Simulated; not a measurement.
The calculation used DFT PBE, scalar-relativistic, plane waves, PAW. Settings: cutoff 420 eV, Γ-centred meshes spaced at most about 0.3 Å⁻¹, and about 0.25 Å⁻¹ or finer for metals (2π included), Gaussian smearing. No spin polarisation.

Temperature and zero-point effects are left out.

Question: Order these relaxed structures of CsAs3 by energy, lowest first, with the energy over the lowest of them.
A.

```cif
data_structure
_symmetry_space_group_name_H-M 'P6_3/mmc'
_symmetry_Int_Tables_number 194
_cell_length_a 7.4199
_cell_length_b 7.4199
_cell_length_c 5.5178
_cell_angle_alpha 90.000
_cell_angle_beta 90.000
_cell_angle_gamma 120.000
_cell_volume 263.09
loop_
_atom_site_label
_atom_site_type_symbol
_atom_site_symmetry_multiplicity
_atom_site_Wyckoff_symbol
_atom_site_fract_x
_atom_site_fract_y
_atom_site_fract_z
_atom_site_occupancy
Cs1 Cs 2 d 0.66667 0.33333 0.25000 1
As1 As 6 h 0.22631 0.11316 0.75000 1
```

B.

```cif
data_structure
_symmetry_space_group_name_H-M 'Pm-3m'
_symmetry_Int_Tables_number 221
_cell_length_a 4.7131
_cell_length_b 4.7131
_cell_length_c 4.7131
_cell_angle_alpha 90.000
_cell_angle_beta 90.000
_cell_angle_gamma 90.000
_cell_volume 104.69
loop_
_atom_site_label
_atom_site_type_symbol
_atom_site_symmetry_multiplicity
_atom_site_Wyckoff_symbol
_atom_site_fract_x
_atom_site_fract_y
_atom_site_fract_z
_atom_site_occupancy
Cs1 Cs 1 a 0.00000 0.00000 0.00000 1
As1 As 3 c 0.50000 0.50000 0.00000 1
```

C.

```cif
data_structure
_symmetry_space_group_name_H-M 'Immm'
_symmetry_Int_Tables_number 71
_cell_length_a 3.4664
_cell_length_b 6.7375
_cell_length_c 10.3951
_cell_angle_alpha 90.000
_cell_angle_beta 90.000
_cell_angle_gamma 90.000
_cell_volume 242.78
loop_
_atom_site_label
_atom_site_type_symbol
_atom_site_symmetry_multiplicity
_atom_site_Wyckoff_symbol
_atom_site_fract_x
_atom_site_fract_y
_atom_site_fract_z
_atom_site_occupancy
Cs1 Cs 2 d 0.00000 0.50000 0.00000 1
As1 As 4 i 0.50000 0.50000 0.32121 1
As2 As 2 b 0.50000 0.00000 0.00000 1
```

D.

```cif
data_structure
_symmetry_space_group_name_H-M 'P4/mmm'
_symmetry_Int_Tables_number 123
_cell_length_a 5.2349
_cell_length_b 5.2349
_cell_length_c 7.2848
_cell_angle_alpha 90.000
_cell_angle_beta 90.000
_cell_angle_gamma 90.000
_cell_volume 199.63
loop_
_atom_site_label
_atom_site_type_symbol
_atom_site_symmetry_multiplicity
_atom_site_Wyckoff_symbol
_atom_site_fract_x
_atom_site_fract_y
_atom_site_fract_z
_atom_site_occupancy
Cs1 Cs 1 d 0.50000 0.50000 0.50000 1
As1 As 2 g 0.00000 0.00000 0.69602 1
As2 As 1 a 0.00000 0.00000 0.00000 1
```

Answer: A (0 meV/atom), C (152 meV/atom), D (182 meV/atom), B (628 meV/atom). Forms: A Ni3Sn (D0_19) type, P6_3/mmc; C Immm; D P4/mmm; B Cu3Au (L1_2) type, Pm-3m. Counting As atoms around Cs (those within 1.25 times the shortest such distance or 1.15 times the sum of covalent radii, 1.27 where that leaves under three): A has Cs 12; C has Cs 12; D has Cs 8; B has Cs 12. A holds As–As units of three or more atoms (shortest 2.52 Å); C holds As–As chains (shortest 2.54 Å); D holds As–As units of three or more atoms (shortest 2.21 Å) (bonds between like non-metal atoms; other contacts aren't counted). All come from invented guesses.

Cells relaxed within their symmetry can be saddle points. Some candidate types were left out of the draw beforehand, so a known form may be missing.
